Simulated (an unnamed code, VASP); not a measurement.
## HgSe4 in VASP and in the unnamed code

Contents of INCAR:

```
SYSTEM = HgSe4
ALGO = Normal ; EDIFF = 1E-6
EDIFFG = -0.01 ; ENCUT = 600
GGA = PE ; IBRION = 2
ISIF = 3 ; ISMEAR = 0
LASPH = .True. ; LCHARG = .False.
LREAL = .False. ; LWAVE = .False.
NELM = 100 ; NSW = 100
PREC = Accurate ; SIGMA = 0.1
```

File KPOINTS:

```
k-points
0
Gamma
  8 8 8
  0 0 0
```

File POSCAR:

```
HgSe4
1.0
    5.0955759221      0.0000000000      0.0000000000
    0.0000000000      5.0955759221      0.0000000000
    0.0000000000      0.0000000000      5.0955759221
Hg Se
1 4
Direct
    0.0000000000      0.0000000000      0.0000000000
    0.3100786048      0.3100786048      0.3100786048
    0.6899213952      0.6899213952      0.3100786048
    0.3100786048      0.6899213952      0.6899213952
    0.6899213952      0.3100786048      0.6899213952
```

Input for the unnamed code:

```yaml
crystal:
  lattice:
    - [5.0955759221, 0.0, 0.0]
    - [0.0, 5.0955759221, 0.0]
    - [0.0, 0.0, 5.0955759221]
  atoms:
    - { symbol: Hg, position: [0.0, 0.0, 0.0] }
    - { symbol: Se, position: [0.3100786048, 0.3100786048, 0.3100786048] }
    - { symbol: Se, position: [0.6899213952, 0.6899213952, 0.3100786048] }
    - { symbol: Se, position: [0.3100786048, 0.6899213952, 0.6899213952] }
    - { symbol: Se, position: [0.6899213952, 0.3100786048, 0.6899213952] }
basis:
  ecutwfc: 420
kpoints:
  mp_grid: { grid: [8, 8, 8] }
hamiltonian:
  xc: pbe
scf:
  occupations: { method: gaussian, width: 0.1 }
output:
  forces: true
  stress: true
  eigenvalues: true
  write_density: true
  write_potential: true
  elf: true
  volumetric_format: npy
relax:
  adjacent_minimum: "off"
  f_tol: 0.01
  max_steps: 80
  cell: { stress_tol: 0.05 }
```

Change from the starting cell: species swapped into the SnI4 type (P-43m, No. 215).

Alike in both runs: task relaxation of cell and atoms; functional PBE; k mesh 8 × 8 × 8; occupations gaussian, width 0.1 eV; no spin polarisation.

|  | VASP | unnamed code |
| --- | --- | --- |
| version | VASP 6.6.1 | unnamed code |
| potentials or method | VASP PAW PBE potentials, release 64 (Hg, Se) | scalar-relativistic, plane waves, PAW |
| plane-wave cutoff (eV) | 600 | 420 |
| valence electrons in the cell | 36 | 84 |

```tsv
	VASP	unnamed code	unnamed code less VASP
gap on the k mesh at the Fermi level, each at its own relaxed structure (eV)	none	none	-
relaxed volume (Å³/atom)	26.67	26.57	-0.103
relaxed cell length with the largest relative difference (Å)	5.109	5.103	-0.0065
```

A gap of «none» marks a metal or a gap that the smearing closes. The two sets of potentials don't hold the same shells in valence.

The runs have no spin-orbit coupling, so splittings on Hg are missing.

Run times:

- unnamed code: 107 s of wall time on 1 thread of an Arm Neoverse V1, started by `dft run input.yaml --threads 1 --pin off --max-ram 2048MiB --backend cpu --events-out ev --progress --plain --runs-dir out`.

Each run was timed once on a shared host, so it is rough. The unnamed code's time covers its whole relaxation, of 4 steps. The unnamed code was a development build. These times show the scale of the cost.
